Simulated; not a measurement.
# Is this CaF2 structure a true minimum?

The cell was relaxed from a distorted copy of a database structure.

Theory: DFT PBE, scalar-relativistic, plane waves, PAW. Settings: cutoff 420 eV, Γ-centred mesh 8×8×8 on the computed 3-atom cell, Gaussian smearing of 0.02 eV; no spin polarisation.

The cell below (3 atoms, space group Fm-3m (No. 225)) is relaxed within its symmetry.

```
Ca F
1.0
     0.00000    2.75534    2.75534
     2.75534    0.00000    2.75534
     2.75534    2.75534    0.00000
Ca F
1 2
Direct
  0.00000 0.00000 0.00000
  0.75000 0.75000 0.75000
  0.25000 0.25000 0.25000
```

For the test a repeat of it with 6 atoms (edges 3.90, 3.90, 6.75 Å) was strained at random (σ = 1.5 % a component), the atoms were moved at random (σ = 0.10 Å), and all was relaxed again on a coarse 6×6×6 mesh (in the run’s order of axes) with 0.10 eV smearing, with no symmetry imposed.

Task: Does it come back?

Result: It returns, within 1 meV/atom of the unmoved cell on that mesh and with the same symmetry when read at 0.1 Å. So it is stable against the distortions that fit this cell and that this random move excites. Modes that don't fit the cell aren't tested.

Wall time of the runs, where recorded: PBE single point (6 atoms), 5 s; PBE cell relaxation (2 runs, 3 to 6 atoms), 6.4 s to 3.9 min each. They ran on one thread of Intel Xeon at 2.7 GHz. Each time covers all that its run computed. The hosts were shared, and the program was a development build.
